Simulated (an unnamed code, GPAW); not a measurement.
# Ballistic transport through ethane-1,2-dithiol between two Ni chains, from relaxation to T(E), part 2 of 4

Wanted: T(E) of ethane-1,2-dithiol between two Ni chains at a relaxed geometry in two programs, beside the unrelaxed structure.

GPAW 26.7.0 and the unnamed code; unnamed-code plane waves; relaxation of the junction with the lead ends held (the session's first sound run).

So far. Step 2 (Relaxation): The relaxation lowered the energy of the cell by 1.65 eV.

## (3) Plane waves, PBE

Plane waves give the reference curve, free of the bias of atom-centred orbitals.

This step: unnamed-code plane waves; Landauer transmission by layers, zero bias (unnamed code).

File input.yaml:

```yaml
crystal:
  lattice:
    - [9.3552155566, 0.0, 0.0]
    - [0.0, 9.0, 0.0]
    - [0.0, 0.0, 39.3375417105]
  atoms:
    - { symbol: Ni, position: [0.5, 0.5, 0.0274546897], spin: 1.0 }
    - { symbol: Ni, position: [0.5, 0.5, 0.082364069], spin: 1.0 }
    - { symbol: Ni, position: [0.5, 0.5, 0.1372734483], spin: 1.0 }
    - { symbol: Ni, position: [0.5, 0.5, 0.1921828277], spin: 1.0 }
    - { symbol: Ni, position: [0.5, 0.5, 0.247092207], spin: 1.0 }
    - { symbol: Ni, position: [0.5, 0.5, 0.3020015864], spin: 1.0 }
    - { symbol: Ni, position: [0.463090614, 0.3747312164, 0.3497993233], spin: 1.0 }
    - { symbol: Ni, position: [0.5065209158, 0.494957421, 0.3980479288], spin: 1.0 }
    - { symbol: S, position: [0.5397349635, 0.4127914202, 0.4473829672] }
    - { symbol: H, position: [0.64126429, 0.459465658, 0.5183546293] }
    - { symbol: H, position: [0.519790054, 0.6454122357, 0.4797009397] }
    - { symbol: C, position: [0.4761748495, 0.5332312662, 0.4829677511] }
    - { symbol: C, position: [0.5242992583, 0.4660365385, 0.5170328722] }
    - { symbol: H, position: [0.4806344457, 0.3538826469, 0.5203081788] }
    - { symbol: H, position: [0.3592071988, 0.5397461727, 0.4816410428] }
    - { symbol: S, position: [0.4608364665, 0.5865687346, 0.5526106317] }
    - { symbol: Ni, position: [0.4937330028, 0.50446676, 0.6019604508], spin: 1.0 }
    - { symbol: Ni, position: [0.5381142337, 0.6246578192, 0.6501645346], spin: 1.0 }
    - { symbol: Ni, position: [0.5, 0.5, 0.6979984136], spin: 1.0 }
    - { symbol: Ni, position: [0.5, 0.5, 0.752907793], spin: 1.0 }
    - { symbol: Ni, position: [0.5, 0.5, 0.8078171723], spin: 1.0 }
    - { symbol: Ni, position: [0.5, 0.5, 0.8627265517], spin: 1.0 }
    - { symbol: Ni, position: [0.5, 0.5, 0.917635931], spin: 1.0 }
    - { symbol: Ni, position: [0.5, 0.5, 0.9725453103], spin: 1.0 }
magnetization:
  spin_polarized: true
kpoints:
  mp_grid: { grid: [1, 1, 2] }
hamiltonian:
  xc: pbe
scf:
  occupations: { method: fermi_dirac, width: 0.1 }
output:
  transmission:
    leads: [[0, 1]]
    e_range: [-2, 2]
    de: 0.025
    kmesh: [1, 1]
    reduced_basis: true
  write_potential: true
  write_density: true
  volumetric_format: npy
  elf: true
```

Run with:

```sh
dft run input.yaml --threads 4 --pin off --max-ram 8192MiB --backend cpu --events-out ev --progress --plain --runs-dir out
```

Numbers of over 12 decimals in the logs are rounded to 6 here.

The program printed:

```text
[...]
Crystal: 24 atoms, lattice volume = 3312.101 Å³
Basis set: ecut = 420 eV, 64775 PW (Γ)
Bands: 197, of which v1, the nominal top of the filled ones, is band 156 counted from 1 (155 counted from 0)
Symmetry: 1 space group operations
[...]
k-points: 2
[...]
Starting moments: Σ|m| = 16 μB on 16 of 24 sites
[...]
SCF iter   1: F=—  HF=-95747.160991 eV  |F-HF|=—  |Δ(HF+E_count)|=         —  Δρ=2.69e-2 (↑2.69e-2 ↓1.19e-2)  dr2=3.86e1  dr2_m=4.18e0  M=20.160 μB ∫|m|=20.482 μB  β_m=0.30  ethr=3.10e-3  ⟨swp⟩=7.5  Hψ=3363  notcnv=0  defer=66
[...]
SCF iter  29: F=-95763.629842 eV  HF=-95763.629842 eV  |F-HF|=6.31e-8  |Δ(HF+E_count)|=   1.58e-8  Δρ=1.41e-6 (↑2.42e-7 ↓1.41e-6)  dr2=6.99e-8  dr2_m=1.17e-8  M=18.063 μB ∫|m|=19.069 μB  ethr=1.28e-11  ⟨swp⟩=16.8  Hψ=4274  notcnv=0
SCF 1 converged in 29 iterations: F = -95763.629842 eV  dr2 = 6.99e-8
[...]
transmission: 98 of 588 steps passed
transmission: 147 of 588 steps passed
[...]
transmission: 588 of 588 steps passed
WARN: The input density's exchange-correlation potential varies sharply where the density is thin. Do not read a vacuum level from v_tot or v_xc, or from such a field of the output density. On a cell that repeats whose density bears no net charge and no dipole along the vacuum's axis use v_es (v_loc + v_h of the components); under efield.dipole_correction with no amplitude use v_es + v_field, which holds any external [...]
SCF converged after 29 iterations
Magnetization: 18.0627 μB (165.0314 up, 146.9686 down)
Absolute magnetization: 19.0730 μB (∫|ρ↑−ρ↓|, with the PAW one-centre terms)
[...]
Per-site moments (μB) at R_I (Å): [(1.093621, 0.891000), (1.088068, 0.891000), (1.097850, 0.891000), (1.073198, 0.891000), (1.106157, 0.891000), (1.060521, 0.891000), (1.012725, 0.915492), (0.964227, 0.866230), (0.095153, 0.770396), (0.00422756, 0.452538), (0.00279073, 0.452314), (0.000712943, 0.452314), (0.000711592, 0.452309), (0.00277836, 0.452309), (0.00422543, 0.452541), (0.095038, 0.770390), (0.964118, 0.866187), (1.012789, 0.915575), (1.060603, 0.891000), (1.106194, 0.891000), (1.073177, 0.891000), (1.097857, 0.891000), (1.088068, 0.891000), (1.093621, 0.891000)]
Free energy (F): -95763.629842 eV
[...]
Internal energy: -95762.197100 eV  (E = F + TS)
E sigma→0 (E₀):  -95762.913471 eV
Entropy (-TS):   -1.432742 eV (-59.698 meV/atom)
Fermi energy:    -3.437796 eV
[...]
--- Band table (eV) ---
  k-point 0 ↑: bands = [... 152 lower, -4.3781, -4.3595, -4.3095, -4.2732, -4.2360, -4.2235, -4.2208, -4.1839, ... 37 higher]
  k-point 1 ↑: bands = [... 152 lower, -4.3782, -4.3471, -4.3150, -4.2633, -4.2425, -4.2246, -4.2120, -4.1703, ... 37 higher]
  k-point 0 ↓: bands = [... 152 lower, -3.2980, -3.2755, -3.2422, -3.1998, -3.1960, -3.0923, -3.0667, -3.0389, ... 37 higher]
  k-point 1 ↓: bands = [... 152 lower, -3.3138, -3.2693, -3.2434, -3.1831, -3.1636, -3.0890, -3.0886, -3.0324, ... 37 higher]
--- Transmission ---
  basis      : 737 plane waves across, 49 finite elements along
  points     : 1, standing for a mesh of 1 x 1
  filling    : by the input's occupations and mesh, since the crystals that have channels conduct as metals do. If one of these is a semiconductor, that mesh has misplaced its level
  energies   : 161 from -2.000000 to 2.000000 eV about the Fermi level, 0.025000 eV apart; the leads are filled to 0.000000 eV, and channels, transmission and decay are at 0.000000 eV
  crystal 0  : Ni1, at the sites [0, 1], period 2.1600 Å, over 25.92 Å; its Hamiltonian steps by up to 11.6 meV
    offset         : up to 0.0000 Å between an atom of the period and one for which it stands
    filled         : 25.3 meV over the level at which it is neutral
    channels       : 1.000000e0 up, 6.000000e0 down
    conductance    : 2.8785e14 S/m² at 300 K; may be off by some 0.0 % by where its bands' edges are placed, 6.1 % from the distance to neutral
  junction   : crystal 0 to crystal 0, 0.69 to 37.87 Å
    transmission   : 4.962342e-2 up, 3.800319e-2 down
    error estimate : 1.551340e-6 up, 4.125058e-5 down from the reduction of the transverse basis, at the most 1.697441e-3 at -0.650000 eV
    conductance    : 3.9930e12 S/m² at 300 K (3.9919e12 on every other energy)
    error estimate : 0.0 % from the energy spacing and 0.0 % from band edges of the leads and from resonances (wavevectors taken as independent; lower de), 0.1 % from the reduction of the transverse basis, 5.6 % from the steps of its leads' Hamiltonians or their offsets (lay more layers), 5.2 % from the distance to neutral
    resistance     : 2.4242e-1 Ω µm² beyond half of each lead's own
```

Wall time 11 min (4 threads of Arm Neoverse V1, shared host); peak memory 6.5 GiB.

The column dr2 measures how far the density is from self-consistency, as an energy; F and HF (Harris–Foulkes) agree once it is small.

Numbers from this step:

| Property | Result |
| --- | --- |
| free energy | -95763.6298 eV |
| lead level | 0 eV from the Fermi level |
| transmission at the Fermi level, spin up | 0.04962 |
| transmission at the Fermi level, spin down | 0.03800 |
| lead channels, spin up | 1 |
| lead channels, spin down | 6 |
| step of the potential along the lead | 11.6 meV |
| offset of the lead | 0 Å |
| filling of the lead less its bulk value, in size | 25.3 meV |
| conductance | 0.04339 G₀ |

Each spin. Table of transmission, zone mean by energy, zero at the Fermi level:

```tsv
energy (eV)	T, spin up	T, spin down
-2.000	0.00410	0.00140
-1.800	0.0227	0.0352
-1.600	0.0690	0.0817
-1.400	0.111	0.0985
-1.200	0.920	0.0620
-1.100	1.01	0.0435
-1.000	0.436	0.0676
-0.925	0.578	0.0860
-0.800	0.436	0.100
-0.775	0.999	0.379
-0.650	0.793	0.840
-0.600	0.0103	0.996
-0.575	0.0398	1.00
-0.400	0.0803	0.0489
-0.200	0.0644	0.0476
0.000	0.0496	0.0380
0.200	0.0395	0.201
0.375	0.0332	1.02
0.400	0.0324	0.981
0.600	0.0271	0.120
0.800	0.0232	0.0723
1.000	0.0205	0.0391
1.200	0.0189	0.0277
1.400	0.0185	0.0230
1.600	0.0198	0.0213
1.800	0.0248	0.0217
2.000	0.0633	0.0256
```

Each spin. The open channels, zone mean by energy, zero at the Fermi level:

```tsv
energy (eV)	channels, spin up	channels, spin down
-2.000	3	1
-1.900	3	3
-1.800	4	3
-1.700	4	3
-1.600	4	3
-1.500	6	3
-1.400	6	3
-1.300	6	3
-1.200	6	4
-1.100	6	4
-1.000	4	4
-0.900	4	4
-0.800	4	4
-0.700	3	4
-0.600	1	6
-0.500	1	6
-0.400	1	6
-0.300	1	6
-0.200	1	6
-0.100	1	6
0.000	1	6
0.100	1	4
0.200	1	4
0.300	1	4
0.400	1	4
0.500	1	3
0.600	1	3
0.700	1	1
0.800	1	1
0.900	1	1
1.000	1	1
1.100	1	1
1.200	1	1
1.300	1	1
1.400	1	1
1.500	1	1
1.600	1	1
1.700	1	1
1.800	1	1
1.900	1	1
2.000	1	1
```

At 0.0000 eV from the Fermi level; k in fractions of b1, b2; points that symmetry leaves. k resolved, by row:

```tsv
spin	k1	k2	weight	t_junction_0	channels_crystal_0
up	0	0	1	0.04962	1
dn	0	0	1	0.038	6
```

Crystal 0, spin up, k parallel (0, 0); distinct values, listed up to 1.5 1/Å. The Im kz of the slowest decaying states by energy, zero at the Fermi level:

```tsv
energy (eV)	decay 1 (Å⁻¹)	decay 2 (Å⁻¹)	decay 3 (Å⁻¹)	decay 4 (Å⁻¹)
-2.0000	0.253	0.720	0.721	1.28
-1.7500	0.480	0.483	1.25	1.26
-1.5000	1.23	1.24	1.27	1.38
-1.2500	1.21	1.21	1.24	1.35
-1.0000	0.139	0.146	1.18	1.19
-0.7500	0.588	0.589	1.16	1.17
-0.5000	0.169	0.171	0.269	0.781
-0.2500	0.266	0.267	0.394	0.913
0.0000	0.321	0.321	0.485	1.01
0.2500	0.354	0.355	0.558	1.07
0.5000	0.374	0.374	0.619	1.03
0.7500	0.381	0.381	0.672	1.000
1.0000	0.377	0.378	0.718	0.965
1.2500	0.364	0.365	0.760	0.930
1.5000	0.339	0.340	0.797	0.893
1.7500	0.302	0.304	0.830	0.854
2.0000	0.248	0.252	0.813	0.861
```

Crystal 0, spin up, k parallel (0, 0). The Re kz of states that move upwards by energy, zero at the Fermi level:

```tsv
energy (eV)	channel 1 (Å⁻¹)	channel 2 (Å⁻¹)	channel 3 (Å⁻¹)	channel 4 (Å⁻¹)	channel 5 (Å⁻¹)	channel 6 (Å⁻¹)
-2.000	-0.709	-0.708	0.801	-	-	-
-1.800	-0.627	-0.626	0.153	0.851	-	-
-1.600	-0.547	-0.546	0.332	0.907	-	-
-1.400	-0.467	-0.466	0.443	0.557	0.560	0.971
-1.200	-0.385	-0.384	0.527	0.890	0.892	1.05
-1.000	-0.296	-0.295	0.597	1.14	-	-
-0.800	-0.189	-0.187	0.656	1.28	-	-
-0.600	0.708	-	-	-	-	-
-0.400	0.753	-	-	-	-	-
-0.200	0.793	-	-	-	-	-
0.000	0.830	-	-	-	-	-
0.200	0.863	-	-	-	-	-
0.400	0.895	-	-	-	-	-
0.600	0.925	-	-	-	-	-
0.800	0.953	-	-	-	-	-
1.000	0.980	-	-	-	-	-
1.200	1.01	-	-	-	-	-
1.400	1.03	-	-	-	-	-
1.600	1.06	-	-	-	-	-
1.800	1.08	-	-	-	-	-
2.000	1.10	-	-	-	-	-
```

Crystal 0, spin dn, k parallel (0, 0); distinct values, listed up to 1.5 1/Å. Table of Im kz of the slowest decaying states by energy, zero at the Fermi level:

```tsv
energy (eV)	decay 1 (Å⁻¹)	decay 2 (Å⁻¹)	decay 3 (Å⁻¹)	decay 4 (Å⁻¹)
-2.0000	0.160	0.162	0.566	1.08
-1.7500	0.464	1.01	1.01	1.23
-1.5000	0.327	0.916	0.918	1.21
-1.2500	0.802	0.802	1.18	1.19
-1.0000	0.645	0.645	1.16	1.16
-0.7500	0.383	0.384	1.13	1.14
-0.5000	1.11	1.11	1.16	1.28
-0.2500	1.08	1.09	1.13	1.25
0.0000	1.06	1.06	1.10	1.22
0.2500	0.530	0.531	1.03	1.04
0.5000	0.101	0.726	0.726	1.01
0.7500	0.108	0.110	0.304	0.859
1.0000	0.199	0.199	0.413	0.961
1.2500	0.237	0.238	0.495	0.929
1.5000	0.251	0.252	0.561	0.891
1.7500	0.244	0.246	0.616	0.853
2.0000	0.217	0.220	0.664	0.812
```

Crystal 0, spin dn, k parallel (0, 0). The Re kz of states that move upwards by energy, zero at the Fermi level:

```tsv
energy (eV)	channel 1 (Å⁻¹)	channel 2 (Å⁻¹)	channel 3 (Å⁻¹)	channel 4 (Å⁻¹)	channel 5 (Å⁻¹)	channel 6 (Å⁻¹)
-2.000	0.630	-	-	-	-	-
-1.800	-1.19	-1.19	0.666	-	-	-
-1.600	-1.04	-1.04	0.700	-	-	-
-1.400	-0.929	-0.929	0.735	-	-	-
-1.200	-0.835	-0.834	0.171	0.769	-	-
-1.000	-0.749	-0.749	0.351	0.805	-	-
-0.800	-0.670	-0.670	0.469	0.843	-	-
-0.600	-0.594	-0.594	0.210	0.212	0.564	0.884
-0.400	-0.521	-0.521	0.596	0.597	0.645	0.932
-0.200	-0.448	-0.448	0.713	0.887	0.889	0.989
0.000	-0.375	-0.375	0.772	1.06	1.32	1.32
0.200	-0.299	-0.298	0.821	1.15	-	-
0.400	-0.214	-0.213	0.863	1.30	-	-
0.600	-0.101	-0.0994	0.899	-	-	-
0.800	0.932	-	-	-	-	-
1.000	0.961	-	-	-	-	-
1.200	0.989	-	-	-	-	-
1.400	1.02	-	-	-	-	-
1.600	1.04	-	-	-	-	-
1.800	1.07	-	-	-	-	-
2.000	1.09	-	-	-	-	-
```

The electrostatic potential energy of an electron (with the applied field's), less the Fermi level, planar mean oscillates, so the rows of the table below give means over windows of 2.04 Å about each position, cut where the curve ends. Its first 14 maxima inside the range that stand out by 2 % of the span (Å: eV): 2.2: 4.65, 4.4: 4.63, 6.4: 4.62, 8.6: 4.60, 10.8: 4.55, 12.8: 4.24, 14.7: 4.26, 16.6: 4.56, 18.4: 4.16, 19.7: 4.32, 21.0: 4.16, 22.7: 4.56, 24.6: 4.26, 26.5: 4.24. Its first 14 minima: 1.0: 3.30, 3.2: 3.29, 5.4: 3.28, 7.6: 3.25, 9.8: 3.24, 11.9: 3.13, 13.7: 3.11, 15.6: 3.20, 17.6: 3.75, 18.9: 3.20, 20.4: 3.20, 21.7: 3.75, 23.7: 3.20, 25.6: 3.11.

Electrostatic potential energy of an electron (with the applied field's), less the Fermi level, planar mean against z; means over each step:

z (Å), electrostatic potential energy of an electron (with the applied field's), less the Fermi level, planar mean (eV) and a bar from the least value:
```
     1.02       3.96 #####################
     3.06       3.96 #####################
     5.10       3.96 #####################
     7.14       3.95 #####################
     9.18       3.94 ####################
    11.22       3.88 ################
    13.26       3.64 
    15.30       3.74 #######
    17.34       4.09 ##############################
    19.38       3.77 ########
    21.42       3.87 ###############
    23.46       3.84 ##############
    25.50       3.70 ####
    27.54       3.77 #########
    29.58       3.89 #################
    31.62       3.92 ###################
    33.66       3.96 #####################
    35.70       3.97 ######################
    37.74       3.99 ########################
```

The valence density, planar mean (density) oscillates, so the rows of the table below give means over windows of 1 Å about each position, cut where the curve ends. Its first 14 maxima inside the range that stand out by 2 % of the span (Å: e/Å³): 1.0: 0.285, 3.2: 0.291, 5.4: 0.293, 7.6: 0.293, 9.8: 0.290, 11.9: 0.284, 13.7: 0.285, 15.6: 0.285, 18.9: 0.0683, 20.4: 0.0683, 23.7: 0.285, 25.6: 0.285, 27.4: 0.284, 29.6: 0.290. Its first 14 minima: 2.2: 0.0163, 4.4: 0.0163, 6.4: 0.0165, 8.6: 0.0162, 10.8: 0.0164, 12.8: 0.0213, 14.7: 0.0202, 16.6: 0.0242, 19.7: 0.0377, 22.7: 0.0242, 24.6: 0.0203, 26.5: 0.0212, 28.6: 0.0164, 30.7: 0.0162.

The valence density, planar mean by z; means over each step:

```tsv
z (Å)	density (e/Å³)	rho spin (e/Å³)
0	0.0244	4.0e-4
1	0.179	0.0122
2	0.0296	0.00121
3	0.164	0.0110
4	0.0464	0.00235
5	0.131	0.00859
6	0.0801	0.00510
7	0.0902	0.00560
8	0.121	0.00766
9	0.0542	0.00327
10	0.157	0.0106
11	0.0321	8.7e-4
12	0.178	0.0113
13	0.0531	0.00283
14	0.165	0.00967
15	0.0696	0.00351
16	0.145	0.00803
17	0.0354	1.0e-3
18	0.0467	0.00199
19	0.0575	3.3e-4
20	0.0509	2.3e-4
21	0.0511	0.00121
22	0.0420	0.00186
23	0.0663	0.00345
24	0.150	0.00808
25	0.0882	0.00476
26	0.128	0.00744
27	0.119	0.00732
28	0.0946	0.00540
29	0.0764	0.00473
30	0.135	0.00905
31	0.0447	0.00227
32	0.166	0.0109
33	0.0278	9.6e-4
34	0.180	0.0124
35	0.0243	4.5e-4
36	0.177	0.0120
37	0.0312	0.00132
38	0.160	0.0108
39	0.0653	0.00403
```

Spin density in the cb plane at fractional x = 0.481, with atoms of Ni and C and H and S within 0.2 Å of it.

Ten even steps from '0' (0.0 e/Å³) to '9' (2.2 e/Å³), each cell a mean:
```
00000000000000000000000000000000000000000000
00000000000000000000000000000000000000000000
00000000000000000000000000000000000000000000
00000000000000000000000000000000000000000000
00000000000000000000000000000000000000000000
00000000000000000000000000000000000000000000
00000000000000000000000000000000000000000000
00000000000000000000000000000000000000000000
00000000000000000000000000000000000000000000
00000000000000000000000000000000000000000000
00121000121000000000100000000000000000000220
00594000593000000026400000000000000000002970
00352000362000000015400000000000000000001441
00000000000001200000000000000000000000000000
00000000000004940000000000000000000000000000
00000000000002520000000000000000000000000000
00000000000000000000000000000000000000000000
00000000000000000000000000000000000000000000
00000000000000000000000000000000000000000000
00000000000000000000000000000000000000000000
00000000000000000000000000000000000000000000
00000000000000000000000000000000000000000000
00000000000000000000000000000000000000000000
00000000000000000000000000000000000000000000
```
Columns run along c (16.0 Å, from fractional 0.22 to 0.63 of the cell), rows up along b (9.0 Å). Atoms in or near the plane, at fractional coordinates: Ni at (0.25, 0.50), Ni at (0.30, 0.50), Ni at (0.35, 0.37), C at (0.48, 0.53), H at (0.52, 0.35), S at (0.55, 0.59), Ni at (0.60, 0.50).

Electrostatic potential energy in the cb plane at fractional x = 0.481, with atoms of Ni and C and H and S within 0.2 Å of it. With pseudopotentials it is smooth inside the atoms' cores, unlike the true potential.

Ten even steps from '0' (-51 eV) to '9' (2 eV), each cell a mean:
```
99999999999999999999999999999999999999999999
99999999999999999999999999999999999999999999
99999999999999999999999999999999999999999999
99999999999999999999999999999999999999999999
99999999999999999999999999999999999999999999
99999999999999999999999999999999999999999999
99999999999999999999999999999999999999999878
99999999999999999999999879999986689999998534
99999999999999999999999768999842237999997301
89876689999998767899998535899722226865687412
47730048999986213799997100688731136510168767
16610017999983000588887101653664467300048999
27720027866784000686457645620488888400058999
68863367410377424774226888843689999753589999
99998887200068888984236899973699999988899999
99999997200179999997668999961599999999999999
99999998633689999999999999997899999999999999
99999999888899999999999999999999999999999999
99999999999999999999999999999999999999999999
99999999999999999999999999999999999999999999
99999999999999999999999999999999999999999999
99999999999999999999999999999999999999999999
99999999999999999999999999999999999999999999
99999999999999999999999999999999999999999999
```
Columns run along c (16.0 Å, from fractional 0.26 to 0.67 of the cell; values clipped at the 3rd and 97th percentile), rows up along b (9.0 Å). Atoms in or near the plane, at fractional coordinates: Ni at (0.30, 0.50), Ni at (0.35, 0.37), C at (0.48, 0.53), H at (0.52, 0.35), S at (0.55, 0.59), Ni at (0.60, 0.50).

Valence density in the cb plane at fractional x = 0.481, with atoms of Ni and C and H and S within 0.2 Å of it. It is the smooth field of the valence electrons, not physical close to the nuclei.

Ten steps, logarithmic in the rise over the least value, from '0' (0 e/Å³) to '9' (37 e/Å³), each cell a mean:
```
00000000000000000000000000000000000000000000
00000000000000000000000000000000000000000000
00000000000000000000000000000000000000000000
00000000000000000000000000000000000000000000
00000000000000000000000000000000000000000000
00000000000000000000000000000000000000000000
00000000000000000001100000000111000000000000
00000000000111000112210000001243100000000000
00000000001221000123221100012465210000000000
00121000001332111222222123212454211221011221
02564100012333222232232367521222124663125663
14896211122333332222222489731111126984237984
14786222222222333221111378620000026874126873
22443122222111233210000134210000013442113431
21111122222100123210000001000000000110001110
10000012221000123200000000000000000000000000
00000001110000001000000000000000000000000000
00000000000000000000000000000000000000000000
00000000000000000000000000000000000000000000
00000000000000000000000000000000000000000000
00000000000000000000000000000000000000000000
00000000000000000000000000000000000000000000
00000000000000000000000000000000000000000000
00000000000000000000000000000000000000000000
```
Columns run along c (16.0 Å, from fractional 0.37 to 0.78 of the cell), rows up along b (9.0 Å). Atoms in or near the plane, at fractional coordinates: C at (0.48, 0.53), H at (0.52, 0.35), S at (0.55, 0.59), Ni at (0.60, 0.50), Ni at (0.70, 0.50), Ni at (0.75, 0.50).

The largest of the program's own error estimates on the conductance is 5.6 %. T at the Fermi level is 0.0438 of 3.5 open channels a spin.

(Continued in part 3 of 4.)

[Logs are printed without paths, hosts, clocks, repeated set-up lines and the standing remarks that a program may print on its own settings, such as how far it seeks lower states.]

[Hosts, paths, dates, database ids (printed as entryN), source tags and the programs' standing remarks are cut or masked in the printed files.]
